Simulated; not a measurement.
input.yaml

```yaml
crystal:
  lattice:
    - [2.4483481343, 0.0, 0.0]
    - [0.0, 2.4483481343, 0.0]
    - [0.0, 0.0, 2.4483481343]
  atoms:
    - { symbol: Cr, position: [0.0, 0.0, 0.0] }
hamiltonian:
  xc: rpbe
  pseudopotentials:
    kind: paw
    paw:
      Cr: "pseudopotentials/Cr.paw"
basis:
  ecutwfc: 420
  fft_grid_basis: typed
kpoints:
  mp_grid: { grid: [15, 15, 15], shift: [0, 0, 0] }
magnetization:
  spin_polarized: false
scf:
  occupations: { method: fermi_dirac, width: 0.1 }
  lower_state_search: "off"
output:
  stress: true
```

Output

```
Engine: dft, aarch64-unknown-linux-gnu
Pseudopotentials: kind: paw
Pseudopotential: Cr, paw, valence charge 14, recommended cutoff 420 eV (normal) 
Functional definition: RPBE
  parameter kappa = 0.804
  parameter beta = 0.06672455060314922
  exchange = rpbe_x(kappa = kappa, mu = beta*pi^2/3)
  correlation = pbe_c(beta = beta)
Crystal: 1 atoms, lattice volume = 14.676 Å³
Basis set: ecut = 420 eV, 257 PW (Γ)
Bands: 11, of which v1, the nominal top of the filled ones, is band 7 counted from 1 (6 counted from 0)
Symmetry: 48 space group operations
Space group: Pm-3m (ITA 221), of the structure as read, at distance tolerance 2.4e-5 Å
k-points: 120 of 3375
Non-local potential: Cr, projectors of the file, l = 0: 3, l = 1: 2, l = 2: 3, l = 3: 1
PAW form: soft (Blöchl's): semilocal exchange-correlation on the pseudo side does not see the compensation charge
PAW frozen core: Cr, regenerated for the run's functional, and the local potential with it (the file was generated under x = pbe(κ = 0.804, μ = 0.2195149727645171), c = pbe(β = 0.06672455060314922))
PAW one-centre angular grid: Cr, 590 points (default); XC on 64 Gauss nodes
Initial density: superposition of atomic densities (neutral atoms: chi_scale 0, normalization atom), corrected by the library's trained network
Initial wavefunctions: pseudopotential atomic-orbital guess
Functional: x = rpbe, c = pbe(β = 0.06672455060314922)
SCF iter   1: F=—  HF=-3381.146411 eV  |F-HF|=—  |Δ(HF+E_count)|=         —  Δρ=7.05e-3  dr2=2.00e-3  ethr=1.77e-3  ⟨swp⟩=3.7  Hψ=6257  notcnv=0
SCF iter   2: F=—  HF=-3381.147180 eV  |F-HF|=—  |Δ(HF+E_count)|=   7.69e-4  Δρ=4.07e-3  dr2=5.84e-4  ethr=1.43e-5  ⟨swp⟩=1.0  Hψ=2280  notcnv=0
SCF iter   3: F=—  HF=-3381.147745 eV  |F-HF|=—  |Δ(HF+E_count)|=   5.65e-4  Δρ=2.04e-3  dr2=4.89e-4  ethr=4.17e-6  ⟨swp⟩=2.9  Hψ=2124  notcnv=0
SCF iter   4: F=—  HF=-3381.147610 eV  |F-HF|=—  |Δ(HF+E_count)|=   1.35e-4  Δρ=3.21e-4  dr2=7.10e-6  ethr=3.50e-6  ⟨swp⟩=2.6  Hψ=2004  notcnv=0
SCF iter   5: F=—  HF=-3381.147612 eV  |F-HF|=—  |Δ(HF+E_count)|=   2.12e-6  Δρ=7.47e-5  dr2=4.72e-7  ethr=5.07e-8  ⟨swp⟩=2.4  Hψ=1843  notcnv=0
SCF iter   6: F=-3381.147613 eV  HF=-3381.147613 eV  |F-HF|=2.51e-9  |Δ(HF+E_count)|=   1.49e-7  Δρ=5.30e-6  dr2=3.34e-9  ethr=7.14e-10  ⟨swp⟩=4.0  Hψ=3914  notcnv=0
SCF 1 converged in 6 iterations: F = -3381.147613 eV  dr2 = 3.34e-9
SCF converged after 6 iterations
Free energy (F): -3381.147613 eV
Harris-Foulkes:  -3381.147613 eV  (|F-HF|=2.51e-9)
Internal energy: -3381.094199 eV  (E = F + TS)
E sigma→0 (E₀):  -3381.120906 eV
Entropy (-TS):   -0.053413 eV (-53.413 meV/atom)
Fermi energy:    14.746914 eV
--- Per-component energies (eV) ---
  E_band       = -206.313956
  E_kinetic    = 341.219810
  E_local      = -1445.038734  (includes V_loc(G=0)·N_el)
  E_nonlocal   = 79.537130
  E_hartree    = 617.636459
  E_xc         = -138.396979
  E_vxc        = -176.110218  (∫ρ·V_xc dr)
  E_paw        = -1200.655776  (= ΣΔE_a)
  E_vpaw       = -241.192334  (= ΣTr[D̂ρ^β])
  E_aug_tail   = 0.000380  (compensation charges beyond the density's cutoff)
  E_ewald      = -1635.345713
  E_core_change = -0.050776  (= ΣΔE_core)
  E_smearing   = -0.053413  (= −TS)
  E_closure    = -0.000000  (closes the sum)
  Σ components = -3381.147613   (vs F -3381.147613, Δ=0.00e0)
--- Stress (GPa, compression-positive) ---
      -15.214251      -0.000000       0.000000
        0.000000     -15.214251       0.000000
        0.000000       0.000000     -15.214251
  P = ⅓ Tr σ = -15.2143 GPa (-152.143 kbar)
```

Run time: the RPBE equation of state behind this took 0.81 s of wall time on 2 threads (processor not recorded). The program was a development build.
